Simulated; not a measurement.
**GdAg (CsCl type): zero-pressure volume and bulk modulus with PBE + D3(BJ)-ATM**

One table from this session's results is given with a row withheld; the runs are named, their logs left out.

Computed with an electronic-structure code (DFT PBE + D3(BJ)-ATM with U = 6 eV on Gd 4f, scalar-relativistic, plane waves, PAW, unless a step's input says otherwise).

1 further run of the same task is left out (set aside as unsound or not needed).

### The starting structure

It takes space group Pm-3m (No. 221, cubic). Conventional cell: a = 3.660 Å, b = 3.660 Å, c = 3.660 Å, α = 90.00°, β = 90.00°, γ = 90.00°. Gd (site symmetry m-3m) is surrounded by 8 Ag at 3.17 Å. Around Ag (site symmetry m-3m) lie 8 Gd at 3.17 Å.

Coordinates:

```cif
data_structure
_symmetry_space_group_name_H-M 'P 1'
_symmetry_Int_Tables_number 1
_cell_length_a 3.6600
_cell_length_b 3.6600
_cell_length_c 3.6600
_cell_angle_alpha 90.000
_cell_angle_beta 90.000
_cell_angle_gamma 90.000
_cell_volume 49.03
loop_
_atom_site_label
_atom_site_type_symbol
_atom_site_fract_x
_atom_site_fract_y
_atom_site_fract_z
_atom_site_occupancy
Gd1 Gd 0.00000 0.00000 0.00000 1
Ag1 Ag 0.50000 0.50000 0.50000 1
```

An earlier run on this cell at PBE+U (U_eff = 6 eV on Gd 4f) gave 1.19 GPa at 24.514 Å³/atom (8×8×8 mesh), a metal on this mesh, moments in the atoms' spheres Gd 7.14 μB.

The first run:

input.yaml

```yaml
crystal:
  lattice:
    - [3.6599976112, 0.0, 0.0]
    - [0.0, 3.6599976112, 0.0]
    - [0.0, 0.0, 3.6599976112]
  atoms:
    - { symbol: Gd, position: [0.0, 0.0, 0.0], spin: 7.86 }
    - { symbol: Ag, position: [0.5, 0.5, 0.5] }
basis:
  ecutwfc: 420
  ecutrho_ratio: 4
kpoints:
  mp_grid: { grid: [8, 8, 8] }
hamiltonian:
  xc: pbe
  dispersion: d3bjatm
  hubbard: { sites: [{ species: Gd, l: f, u_eff: 6.0 }] }
scf:
  occupations: { method: gaussian, width: 0.05 }
  lower_state_search: "off"
output:
  forces: true
  stress: true
  eigenvalues: true
  populations: true
  hubbard: { sites: [{ species: Gd, l: f }] }
magnetization:
  spin_polarized: true
checkpoint:
  read: start.run
  write: ck
  compress: false
  write_wavefunctions: false
  write_every: 100000
```

start.run holds the state of a PBE+U run on this cell.

The run is started by

```sh
dft run input.yaml --threads 4 --pin off --max-ram 6144MiB --backend cpu --events-out ev --progress --plain --runs-dir out
```

Among the steps run: At the given cell; Stepping to 24.270 Å³/atom; Stepping to 23.957 Å³/atom; Volume × 0.98 of the new zero; Volume × 1.02 of the new zero; Volume × 0.96 of the new zero; Volume × 1.04 of the new zero.

One of the session's tables, all rows but one given; the rest of the session is left out.

It belongs to the step «Energy and pressure against volume». 

```
volume (Å³/atom)  energy (meV/atom)  pressure (GPa)
          22.999               8.66            3.02
          23.478               2.09            1.43
          23.957               0.00            0.00
          24.436                  ?               ?
          24.915               7.68           -2.46
```

Q: Estimate the row for volume (Å³/atom) = 24.436 from the others.

Worked estimate for «energy (meV/atom)». A straight line through the neighbours (23.957, 0.00) and (24.915, 7.68) gives 0.00 + (7.68 − 0.00) × (24.436 − 23.957) / (24.915 − 23.957) = 3.84; a parabola fitted to 3 rows on both sides gives 1.86.

**Answer.** energy (meV/atom): 2.01; pressure (GPa): -1.30. In «energy (meV/atom)» the line misses by +1.83 and the parabola by -0.15.

Limits of these values: Warnings in the runs' records: filled band counts differ across k points, stability check not made.

Timing: 8 of the runs behind this (inputs of 2 atoms) took 2.1 to 4.1 s of wall time each (median 3.8 s), on 4 threads of Arm Neoverse V1. Of these: PBE+U single point, 3 s. The hosts were shared, so the times are rough. The program was a development build.
